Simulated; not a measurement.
The calculation used an electronic-structure code, DFT PBE, scalar-relativistic, plane waves, PAW, and for the lanthanide a 4f-in-core norm-conserving potential. Settings: cutoff 690 eV, Γ-centred meshes spaced at most about 0.3 Å⁻¹, and about 0.25 Å⁻¹ or finer for metals (2π included), Gaussian smearing. Cells run with spin keep no moment; the others have no spin polarisation.

Each guess is relaxed in cell and atoms at zero pressure, on a coarse mesh first where it starts far from rest and then on a converged one. The steps can't lower the symmetry of the start, but it can rise. Energies are static (0 K, no zero-point motion).

Two unrelaxed guesses for TmNbTe3:

A.

```cif
data_structure
_symmetry_space_group_name_H-M 'Pm-3m'
_symmetry_Int_Tables_number 221
_cell_length_a 5.0279
_cell_length_b 5.0279
_cell_length_c 5.0279
_cell_angle_alpha 90.000
_cell_angle_beta 90.000
_cell_angle_gamma 90.000
_cell_volume 127.11
loop_
_atom_site_label
_atom_site_type_symbol
_atom_site_symmetry_multiplicity
_atom_site_Wyckoff_symbol
_atom_site_fract_x
_atom_site_fract_y
_atom_site_fract_z
_atom_site_occupancy
Tm1 Tm 1 b 0.50000 0.50000 0.50000 1
Nb1 Nb 1 a 0.00000 0.00000 0.00000 1
Te1 Te 3 d 0.50000 0.00000 0.00000 1
```

B.

```cif
data_structure
_symmetry_space_group_name_H-M 'P6/mmm'
_symmetry_Int_Tables_number 191
_cell_length_a 5.4089
_cell_length_b 5.4089
_cell_length_c 6.8134
_cell_angle_alpha 90.000
_cell_angle_beta 90.000
_cell_angle_gamma 120.000
_cell_volume 172.63
loop_
_atom_site_label
_atom_site_type_symbol
_atom_site_symmetry_multiplicity
_atom_site_Wyckoff_symbol
_atom_site_fract_x
_atom_site_fract_y
_atom_site_fract_z
_atom_site_occupancy
Tm1 Tm 1 a 0.00000 0.00000 0.00000 1
Nb1 Nb 1 b 0.00000 0.00000 0.50000 1
Te1 Te 3 g 0.50000 0.00000 0.50000 1
```

Question: Which guess leads to the lower structure, and by how much?

Answer: A ends lower, by 0.56 eV/atom. A: Pm-3m at 25.4 Å³/atom → Pm-3m (cubic perovskite type) at 31.8 Å³/atom; B: P6/mmm at 34.5 Å³/atom → P6/mmm at 35.5 Å³/atom. Counting Te atoms around Nb and Tm (those within 1.25 times the shortest such distance or 1.15 times the sum of covalent radii, 1.27 where that leaves under three; the shortest distance is added where it exceeds 1.18 times the sum of covalent radii), the end of A has Tm 12, Nb 6 and the end of B has Tm 12 from 4.1 Å, Nb 6. End of A. Conventional cell: a = 5.419 Å. Around Tm lie 12 Te at 3.83 Å; Nb has 6 Te at 2.71 Å; around Te lie 2 Nb at 2.71 Å, 4 Tm at 3.83 Å and 8 Te at 3.83 Å. End of B. Conventional cell: a = 6.215 Å, c = 5.312 Å. Tm is surrounded by 2 Nb at 2.66 Å and 12 Te at 4.09 Å; around Nb lie 2 Tm at 2.66 Å and 6 Te at 3.11 Å; Te has 4 Te at 3.11 Å and 2 Nb at 3.11 Å.

Ends held by symmetry can be saddle points. Spin–orbit coupling, which can matter for Te, is left out.

The lanthanide is trivalent by construction, without f bands, f moments or other valences.
